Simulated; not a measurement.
## What DFT gives for YCoSb

```
CELL_PARAMETERS angstrom
6.96929 0.03258 -0.04526
0.02029 4.41492 0.11497
-0.04874 0.19876 7.83999
ATOMIC_POSITIONS crystal
Sb 0.28682 0.24781 0.39991
Sb 0.20478 0.76915 0.91540
Sb 0.81858 0.23089 0.09841
Sb 0.68605 0.75630 0.58554
Co 0.21867 0.24022 0.08600
Co 0.28580 0.75076 0.59413
Co 0.68270 0.23671 0.40859
Co 0.79953 0.73630 0.91745
Y 0.98249 0.25625 0.71093
Y 0.50892 0.78365 0.20072
Y 0.48130 0.23470 0.80821
Y 0.00813 0.75560 0.29206
```

Level: a composed functional ({exchange: r2scan, correlation: pbesol}), no spin polarisation; 500 eV; 3×4×3 (shifted by 0.5, 0.5, 0.5 steps) mesh; cold occupations (width 0.0177 eV); the program, fixed geometry.

Question: What do density and ELF say about some of the short contacts?

Answer: Sb–Co at 2.47 Å: least valence density 0.46 e/Å³ and ELF 0.38 there. Sb–Y at 2.83 Å: least valence density 0.27 e/Å³ and ELF 0.20 there. Co–Y at 2.86 Å: least valence density 0.23 e/Å³ and ELF 0.23 there. Both are smooth PAW fields, read partly inside the augmentation spheres.

Question: Is there a gap?

Answer: It is a metal, with about 8.8 states/eV a cell as the mean within 0.25 eV of the Fermi level, mostly Co d (61 %), Y d (20 %) and Sb p (12 %).

Question: Is the cell too large or too small?

Answer: The pressure is -1.7 GPa (compression positive), so with the atoms held at these fractions the cell would first shrink; the forces are large, so a full relaxation may end otherwise. The principal stresses -7.7, 0.3, 2.4 GPa differ, so its shape would change too.

Question: Where is the largest force?

Answer: The largest is on Sb3: 1.94 eV/Å, components (-0.63, 1.48, -1.08). It makes 17° with the line to a nearest neighbour, Co8 at 2.58 Å, pointing towards it.

Question: How is the charge shared?

Answer: Bader charges in e: Y +1.61 to +1.64, Co -0.62 to -0.54, Sb -1.04. In the mean Y gives up most and Sb takes most.

Origin: a cell with some sites substituted, so it need not be a known compound. Caveats: no spin polarisation, so a magnetic state may lie lower; the k mesh is coarse if the cell is a metal; atoms or cell far from equilibrium.

Cost: the run behind this (12 atoms in its input) took 6.9 min of wall time on one thread (processor not recorded). The program was a development build.
